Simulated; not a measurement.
**GaBi: stable or not**

The cell was found from a structure generator's guess, not taken from experiment.

Computed with an electronic-structure code, DFT PBE, scalar-relativistic, plane waves, PAW. Plane waves to 420 eV, a 16×16×12 mesh through Γ for the 2-atom cell and 0.10 eV Gaussian smearing; no spin polarisation.

```
Ga Bi
1.0
     3.41497    0.00000    0.00000
     0.00000    3.41497    0.00000
     0.00000    0.00000    4.59366
Ga Bi
1 1
Cartesian
  1.7075 1.7075 2.2968
  0.0000 0.0000 0.0000
```

Formation energies are uncorrected and refer to the elements' standard structures at the same level.

Question: These tests were run: energy against the elements; phonons at Γ. What do they show?

Answer:

```tsv
test	result
energy against the elements	+0.09 eV/atom
phonons at Γ	lowest optical mode 39 cm⁻¹
```

It fails one test: energy against the elements. It may still be a metastable minimum.

Spin–orbit coupling, which can matter for Bi, is left out. The run for the phonons used a 16×16×12 k mesh and Fermi–Dirac smearing of 0.15 eV.

Wall-clock times, where recorded: PBE single point (2 atoms), 1.3 s; PBE cell relaxation (2 runs, 2 atoms), 15 s to 2.3 min each; PBE phonon run, 3.5 min. They ran on one thread of Arm Neoverse V2. This isn't a like-for-like benchmark. The hosts were shared with other jobs. The program was a development build.
